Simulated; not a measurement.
## Fe, fcc: geometry optimisation

The calculation used DFT, r2SCAN, plane waves (500 eV) with PAW, scalar-relativistic. The PAW files were generated under PBE, with cores re-solved for the functional.

k-point mesh 15×15×15, Fermi-Dirac smearing 0.1 eV, no spin polarisation. Cell and atoms relax.

Starting structure:

```yaml
crystal:
  lattice:
    - [0.0, 1.8057818448, 1.8057818448]
    - [1.8057818448, 0.0, 1.8057818448]
    - [1.8057818448, 1.8057818448, 0.0]
  atoms:
    - { symbol: Fe, position: [0.0, 0.0, 0.0] }
hamiltonian:
  xc: r2scan
  pseudopotentials:
    kind: paw
    paw:
      Fe: "pseudopotentials/Fe.paw"
basis:
  ecutwfc: 500
  fft_grid_basis: typed
kpoints:
  mp_grid: { grid: [15, 15, 15], shift: [0, 0, 0] }
magnetization:
  spin_polarized: false
scf:
  occupations: { method: fermi_dirac, width: 0.1 }
relax:
  max_steps: 60
  f_tol: 0.01
  cell: {}
```

Task: The pressure at the start is -36.2 GPa. By how much does the volume change?

Result: From 11.78 to 9.94 Å³ per atom, -15.6 %. The final cell has a = 3.413 Å.

Task: How much energy does the relaxation gain?

Result: 244.5 meV per atom.

Spin polarisation is off here; a magnetic state may lie lower.

Cost: a run of the r2SCAN relaxation behind this took 25 s of wall time on one thread of Intel Xeon Platinum 8259CL (Skylake/Cascade Lake). Launch command: `dft run input.yaml --threads 1 --pin off --max-ram 3584MiB --backend cpu --events-out ev --progress --plain --runs-dir out`. The host was shared with other jobs. The program was a development build.
